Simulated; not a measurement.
The calculation used DFT PBE, scalar-relativistic, plane waves, PAW. Cutoff 420 eV, Γ-centred meshes of about 0.25 Å⁻¹ or finer for metals and 0.3 Å⁻¹ for insulators (2π included), Gaussian smearing. No spin polarisation.

This relaxed Rb4CdS3 cell comes from a structure search over trial cells.

```
CELL_PARAMETERS angstrom
6.40876 0.00000 0.00000
0.00000 6.40876 0.00000
0.00000 0.00000 10.73000
ATOMIC_POSITIONS crystal
Rb 0.00000 0.50000 0.81886
Rb 0.50000 0.00000 0.81886
Rb 0.00000 0.50000 0.18114
Rb 0.50000 0.00000 0.18114
Cd 0.50000 0.50000 0.00000
S 0.50000 0.50000 0.78109
S 0.50000 0.50000 0.21891
S 0.00000 0.00000 0.00000
```

Wave vectors count in units of this cell's reciprocal vectors.

Q: Is it a true minimum?

A: No. The phonons at Γ go imaginary, to 35i cm⁻¹ at q = (0.00, 0.00, 0.00). With atoms moved at random and symmetry off, it falls by 114 meV/atom into Cm (No. 8). Conventional cell: a = 9.319 Å, b = 9.053 Å, c = 9.108 Å, β = 120.7°. Rb on its first site is surrounded by 4 S at 3.39–3.44 Å and 2 Cd at 3.54–3.55 Å; Rb on its second site is surrounded by 5 S at 3.39–3.66 Å, 1 Cd at 3.57 Å and 1 Rb at 3.82 Å; around Cd lie 3 S at 2.45–2.52 Å and 6 Rb at 3.54–3.57 Å; S on its first site has 1 Cd at 2.52 Å and 6 Rb at 3.43–3.46 Å; 2 more sites not described.

```yaml
crystal:
  lattice:
    - [4.65953, -4.52665, 0.00000]
    - [4.65953, 4.52665, 0.00000]
    - [-4.64520, 0.00000, 7.83418]
  atoms:
    - { symbol: Rb, position: [0.97905, 0.47773, 0.20860] }
    - { symbol: Rb, position: [0.47773, 0.97905, 0.20860] }
    - { symbol: Rb, position: [0.94489, 0.52260, 0.71756] }
    - { symbol: Rb, position: [0.52260, 0.94489, 0.71756] }
    - { symbol: Cd, position: [0.38962, 0.38962, 0.02819] }
    - { symbol: S, position: [0.54848, 0.54848, 0.34970] }
    - { symbol: S, position: [0.55385, 0.55385, 0.88680] }
    - { symbol: S, position: [0.08412, 0.08412, 0.88321] }
```

No dispersion correction is applied, so the spacing and binding between layers, chains or molecules are poorly described.

Wall-clock times, where recorded: PBE cell relaxation (2 runs, 8 atoms), 2 to 8 min each on one thread; PBE phonon run, 17 min on 3 threads. They ran on Intel Xeon at 2.5 GHz (Skylake/Cascade Lake). Launch command of the longest: `dft run input.yaml --threads 3 --pin off --max-ram 7680MiB --backend cpu --events-out ev --progress --plain --runs-dir out`. This isn't a like-for-like benchmark. The hosts were shared, so the times are rough. The program was a development build.
